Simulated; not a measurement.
# MgSe: a bulk modulus from differences

It was reached by relaxing an invented guess, and it needn't be the stable form of this composition.

Level of theory: DFT PBE, scalar-relativistic, plane waves, PAW. Cutoff 420 eV, Γ-centred 6×6×4 mesh (4-atom cell), Gaussian smearing of 0.02 eV, no spin polarisation.

Space group P6_3mc (No. 186). a = 4.258 Å, b = 4.258 Å, c = 6.863 Å, α = 90.00°, β = 90.00°, γ = 120.00°
```
atom  site  symmetry       x       y       z
  Mg    2b       3m. 0.6667  0.3333  0.4980
  Se    2b       3m. 0.6667  0.3333  0.8770
```

The cell was set to several volumes, with shape and atoms relaxed at each where symmetry leaves them free. Pressure is positive in compression, and energies count from the lowest row.

| row | V (Å³/atom) | P (GPa) | ΔE (meV/atom) | gap on mesh (eV) |
| --- | --- | --- | --- | --- |
| 1 | 23.702 | 7.43 | 67.4 | 3.07 |
| 2 | 24.510 | 5.14 | 35.9 | 2.96 |
| 3 | 25.318 | ? | ? | ? |
| 4 | 26.126 | 1.46 | 3.6 | 2.69 |
| 5 | 26.934 | 0.00 | 0.0 | 2.55 |
| 6 | 27.742 | -1.25 | 3.2 | 2.43 |
| 7 | 28.550 | -2.32 | 12.3 | 2.31 |
| 8 | 29.627 | -3.52 | 32.1 | 2.16 |

Question: Find B = −V·ΔP/ΔV from rows 4 and 6 and from rows 1 and 2, and from the two its slope B′ and its value B0 at zero pressure.

Answer: Rows 4 and 6 give −(26.126 + 27.742)/2 × (-1.25 − (1.46))/(27.742 − 26.126) = 45.2 GPa at a mean pressure of 0.10 GPa. Rows 1 and 2 give −(23.702 + 24.510)/2 × (5.14 − (7.43))/(24.510 − 23.702) = 68.3 GPa at a mean pressure of 6.29 GPa. So B′ = (68.3 − 45.2)/(6.29 − (0.10)) = 3.73 and B0 = 45.2 − 3.73 × (0.10) = 44.8 GPa. A third-order Birch–Murnaghan fit to all the energies gives B0 = 44.9 GPa and B′ = 4.0.

Question: Estimate the pressure and energy of row 3.

Answer: From row 5, V0 = 26.934 × (1 + (0.00)/44.8) = 26.934 Å³/atom. Murnaghan's form P = (B0/B′)·[(V0/V)^B′ − 1] gives (44.8/3.73) × [(26.934/25.318)^3.73 − 1] = 3.12 GPa; the computed pressure is 3.16 GPa, so the estimate is off by -0.04 GPa. The work of compression from row 4, with the mean of the two pressures, gives ΔE = 3.6 + (3.12 + 1.46)/2 × (26.126 − 25.318)/160.2 × 1000 = 15.2 meV/atom (1 eV/Å³ = 160.2 GPa); the computed value is 15.1 meV/atom.

Question: Fit the gap against pressure through the other rows and estimate it at the computed pressure of row 3.

Answer: Over the 7 rows the mean pressure is 0.9914 GPa and the mean gap is 2.596 eV. The sums of products of deviations are S_xx = 96.21 and S_xy = 7.938, so the slope is 7.938/96.21 = 0.08251 (r = 0.99, rms misfit 0.04 eV). At 3.16 GPa the line gives 2.596 + (0.08251) × (3.16 − 0.9914) = 2.77 eV. The computed value is 2.83 eV, so the line is off by -0.06 eV, no more than the largest miss among the fitted rows (0.06 eV).

Kohn–Sham gaps at this level usually fall short of measured ones. All volumes keep the k mesh of the relaxed cell. A later test with randomly moved atoms came back to the same energy, though modes that don't fit the test's cell weren't probed.

Wall times with 4 atoms in the input, where recorded: PBE fixed-volume relaxation (7 runs), 4.3 to 8 s each; PBE cell relaxation (2 runs), 3 to 8.5 s each. They ran on one thread of AMD EPYC 9R45 (Zen 5). Launch command: `dft run input.yaml --threads 1 --pin off --max-ram 2560MiB --backend cpu --events-out ev --progress --plain --runs-dir out`. The times give a sense of scale, and aren't a controlled comparison. The hosts were shared with other jobs. The program was a development build.
